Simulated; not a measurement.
Method: DFT PBE, scalar-relativistic, plane waves, PAW. All cells share a 420 eV cutoff and Γ-centred k meshes spaced at most about 0.3 Å⁻¹ (about 0.25 or finer for metals, 2π included). Spin is collinear.

All energies are static (0 K, no zero-point motion).

Two forms of CrAuF3 were relaxed alike.

1. (parallel moments up to 4.5 μB)

```
Cr Au F
1.0
     4.44645    0.00000    0.00000
     0.00000    4.44645    0.00000
     0.00000    0.00000    4.44645
Cr Au F
1 1 3
Direct
  0.00000 0.00000 0.00000
  0.50000 0.50000 0.50000
  0.00000 0.50000 0.50000
  0.50000 0.00000 0.50000
  0.50000 0.50000 0.00000
```

2. (parallel moments up to 2.9 μB)

```
Cr Au F
1.0
     4.07674    0.00000    0.00000
     0.00000    4.07674    0.00000
     0.00000    0.00000    4.07674
Cr Au F
1 1 3
Direct
  0.00000 0.00000 0.00000
  0.50000 0.50000 0.50000
  0.50000 0.00000 0.00000
  0.00000 0.50000 0.00000
  0.00000 0.00000 0.50000
```

Question: Which arrangement of the elements on these sites is preferred, and by what margin?

Answer: Cell 2 is lower, by 0.91 eV/atom. The two share one framework of sites and differ in which element sits where. Cell 1 has the cubic perovskite type, space group Pm-3m (No. 221), 17.6 Å³/atom and no gap on its mesh; cell 2 has the cubic perovskite type, space group Pm-3m (No. 221), 13.6 Å³/atom and no gap. Counting F atoms around Au and Cr (those within 1.25 times the shortest such distance or 1.15 times the sum of covalent radii; the shortest distance is added where it is long for a bond), cell 1 has Cr 12 from 3.1 Å, Au 6 and cell 2 has Cr 6, Au 12 from 2.9 Å. The denser one is the lower, and pressure would at first widen the difference. In cell 1, around Cr lie 12 F at 3.14 Å (long contacts); around Au lie 6 F at 2.22 Å; around F lie 2 Au at 2.22 Å, 4 Cr at 3.14 Å and 8 F at 3.14 Å. In cell 2, Cr has 6 F at 2.04 Å; Au has 12 F at 2.88 Å (long contacts); F has 2 Cr at 2.04 Å, 4 Au at 2.88 Å and 8 F at 2.88 Å. Both come from invented guesses.

These runs have no spin–orbit coupling, which can matter for Au. In such compounds of Cr a zero gap at this level may well be an artefact, since no Hubbard U is applied. Another magnetic order may lie lower.
